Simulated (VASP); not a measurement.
The system is MnBr2.

```
CELL_PARAMETERS angstrom
0.00000 3.34348 3.34348
3.34348 0.00000 3.34348
3.34348 3.34348 0.00000
ATOMIC_POSITIONS crystal
Mn 0.00000 0.00000 0.00000
Br 0.25000 0.25000 0.25000
Br 0.75000 0.75000 0.75000
```

The cell comes from a database or a generator and needn't be the stable form of this composition.

Base run:

```yaml
Program: VASP 6.6.1
Functional: r2SCAN
Potentials_or_basis: VASP PAW PBE potentials, release 64 (Mn_pv, Br)
Cutoff: 520 eV
k_mesh: 5 × 5 × 5
Occupations: gaussian, width 0.05 eV
Spin: collinear spin, ferromagnetic start
Starting_moments: "[4.0, 0.0, 0.0] μB"
Hubbard_terms: Mn d U = 2 eV
```

Its results: band gap on the k mesh 2.20 eV, indirect (least direct gap 2.95 eV); pressure 2.6 GPa; net moment 5.00 μB per cell; site moments Mn +4.63; Br +0.06 μB.

The run is repeated on the same cell with these changes: hubbard terms from Mn d U = 2 eV to Mn d U = 5 eV; further incar settings from ALGO = Normal; EDIFF = 1e-06 to ALGO = Normal; EDIFF = 1e-07. What comes out?

Band gap on the k mesh 2.17 eV, indirect (least direct gap 3.16 eV); pressure 3.4 GPa; net moment 5.00 μB per cell; site moments Mn +4.71; Br +0.03 μB.

Caveats: the PAW data sets were made with another functional, which shifts forces and pressure a little; an odd mesh through Γ misses points on the zone boundary, where band edges often lie.

Not every run made on this cell is shown here.

Timing: of two timed runs behind this (r2SCAN+U single point; inputs of 3 atoms), the shorter needed 4.5 min of wall time and the longer 5.3 min, on one MPI rank of Intel Xeon Platinum 8175M (Skylake/Cascade Lake). Launch command: `mpirun -np 1 vasp_std > vasp.out`. The hosts were shared with other jobs, which can slow a run.
